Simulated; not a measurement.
P, diamond: geometry optimisation

Theory: DFT, r2SCAN, plane waves (500 eV) with PAW, scalar-relativistic. The PAW files were generated under PBE, with cores re-solved for the functional.

k-point mesh 10×10×10, Fermi-Dirac smearing 0.1 eV, no spin polarisation. Cell and atoms relax.

Starting structure:

```
P
1.0
     0.00000    2.73910    2.73910
     2.73910    0.00000    2.73910
     2.73910    2.73910    0.00000
P
2
Direct
  0.12500 0.12500 0.12500
  0.87500 0.87500 0.87500
```

Q: What cell does the relaxation end in?

A: Fd-3m with a = 5.423 Å; 19.94 Å³ per atom against 20.55 at the start (-3.0 %).

Q: How much energy does the relaxation gain?

A: 2.4 meV per atom.

Path of the relaxation (the plane waves are chosen anew near the end, which can shift the energy a little):

```csv
step,E − E(final) (meV/atom),V (Å³/atom),P (GPa),max force (eV/Å)
0,2.40,20.551,-1.26,0.000
1,0.93,20.326,-0.81,0.000
2,-0.07,19.936,0.04,0.000
3,0.00,19.936,0.04,0.000
```

Timing: the r2SCAN relaxation behind this (2 atoms in its input) took 16 s (wall time) on one thread of Intel Xeon Platinum 8259CL (Skylake/Cascade Lake). The host was shared with other jobs. The program was a development build.
